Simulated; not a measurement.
The calculation used DFT PBE, scalar-relativistic, plane waves, PAW. Several structures of In7S were relaxed, and the powder pattern of one of them was computed from 10° to 70° in 2θ (λ = 1.5406 Å; lines under 1 % are left out).

Cu Kα1 powder pattern (kinematic, no thermal factors).
```tsv
2θ (°)	relative intensity
16.67	5
23.66	1
29.09	3
33.71	100
37.84	1
45.12	2
48.42	18
60.30	36
```

**Question.** Which structure gives it?
A. Space group P-6m2 (No. 187), hexagonal, a = 6.620 Å, c = 5.593 Å. In on a site of symmetry mm2 is surrounded by 10 In at 3.31–3.40 Å and 2 S at 3.31 Å; around In on a second site of symmetry mm2 lie 10 In at 3.22–3.40 Å and 2 S at 3.36 Å; S has 12 In at 3.31–3.36 Å; 1 more site not described.
B. Space group Im-3m (No. 229), cubic, a = 7.513 Å. In on a site of symmetry 4/mmm is surrounded by 8 In at 3.25 Å, 2 S at 3.76 Å and 4 In at 3.76 Å; In on a site of symmetry -3m has 2 S at 3.25 Å, 6 In at 3.25 Å and 6 In at 3.76 Å; around S lie 8 In at 3.25 Å and 6 In at 3.76 Å.
C. Space group P4/mmm (No. 123), tetragonal, a = 7.166 Å, c = 4.515 Å. In on a site of symmetry mmm has 10 In at 3.40–3.58 Å; In on a site of symmetry m2m is surrounded by 1 S at 2.68 Å, 8 In at 3.29–3.40 Å and 2 In at 3.79 Å; S is surrounded by 4 In at 2.68 Å; 1 more site not described.
D. Space group Fm-3m (No. 225), cubic, a = 9.513 Å. In on a site of symmetry m-3m has 12 In at 3.36 Å; In on a site of symmetry mmm has 10 In at 3.36 Å and 2 S at 3.36 Å; S is surrounded by 12 In at 3.36 Å.

**Answer.** B. Its strongest line, at 2θ = 33.71°, has d = λ/(2 sin θ) = 2.656 Å and is the (2 2 0) reflection of the conventional Im-3m cell with a = 7.513 Å. The others have their strongest lines at 35.2° (A); 31.9° (C); 32.6° (D).

The cells needn't be stable.
